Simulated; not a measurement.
# Which arrangement of a defect in orthorhombic Pca2_1 HfO2 is lowest?

Calculated with an electronic-structure code (density functional theory, PAW, plane waves); no spin–orbit coupling unless a column names it. Supercell Hf31O63, charge 0, a = 10.457 Å, b = 10.035 Å, c = 10.083 Å, α = 90.00°, β = 90.00°, γ = 90.00°, the single k point (¼, ¼, ¼) without its symmetry partners. All starts hold the same atoms, so total energies compare directly. Each was relaxed with PBEsol in a fixed cell; other functionals are single points on PBEsol atoms.

Starts (places in fractions of the cell):
- start 1: a Hf vacancy and an O vacancy, 2.13 Å apart on the ideal sites at (0.516, 0.634, 0.624; 0.684, 0.536, 0.555)
- start 2: a Hf vacancy and an O vacancy, 2.03 Å apart on the ideal sites at (0.516, 0.634, 0.624; 0.434, 0.464, 0.555)
- start 3: a Hf vacancy and an O vacancy, 7.00 Å apart on the ideal sites at (0.516, 0.634, 0.624; 0.934, 0.964, 0.055)
- start 4: a Hf vacancy and an O vacancy, 2.12 Å apart on the ideal sites at (0.516, 0.634, 0.624; 0.383, 0.730, 0.750)

Which start is likely to end lowest, and by about how much?

PBEsol: start 2, by 0.74 eV over the next; HSE06: start 2, by 0.16 eV over the next.

| start | PBEsol energy above the lowest (eV) | HSE06 energy above the lowest (eV) | moment (μB; PBEsol, HSE06) | nearest atoms at the end (Å) |
| --- | --- | --- | --- | --- |
| start 1 | 0.82 | 0.30 | 2.0; 0.0‡ (absolute 2.3) | O 2.18, O 2.21, O 2.25, O 2.32 |
| start 2 | 0.00 | 0.00 | 2.0; 0.0‡ (absolute 2.4) | O 2.17, O 2.21, O 2.30, O 2.40 |
| start 3 | 2.00 | 1.57 | 2.0; 2.0 | O 2.21, O 2.21, O 2.28, O 2.33 |
| start 4 | 0.74 | 0.16 | 2.0; 2.0 | O 2.19, O 2.28, O 2.31, O 2.39 |

The functionals agree on the lowest. By HSE06 the Boltzmann weight of the second against the lowest is about 0.2 at 1000 K, before site counts and vibrations. By HSE06, against the pair started farthest apart (start 3), the nearest (start 2) lies 1.57 eV lower; the far pair isn't yet free of its partner and images.

Nearest atoms count from the first placed atom, else from the first vacant site. Each end is a point of small forces, not tested as a minimum, and a lower structure may exist that no start reached.

‡ the moment ended far from its start, and no run at another spin was made to compare.

Wall-clock times with 94 atoms in the input: PBEsol relaxation (4 runs), 20 to 23 s each; HSE06 single point (4 runs), 1.7 to 2 min each. They ran on one NVIDIA GB200 GPU, with 8 threads of Arm Neoverse V2. Launch command: `dft run in.yaml --threads 8 --pin off --max-ram 118750MiB --runs-dir r --events-out ev --progress --plain --backend cuda --devices 0, --max-vram 170GiB`. The times give a sense of scale, and aren't a controlled comparison. The hosts were shared, and the program was a development build.
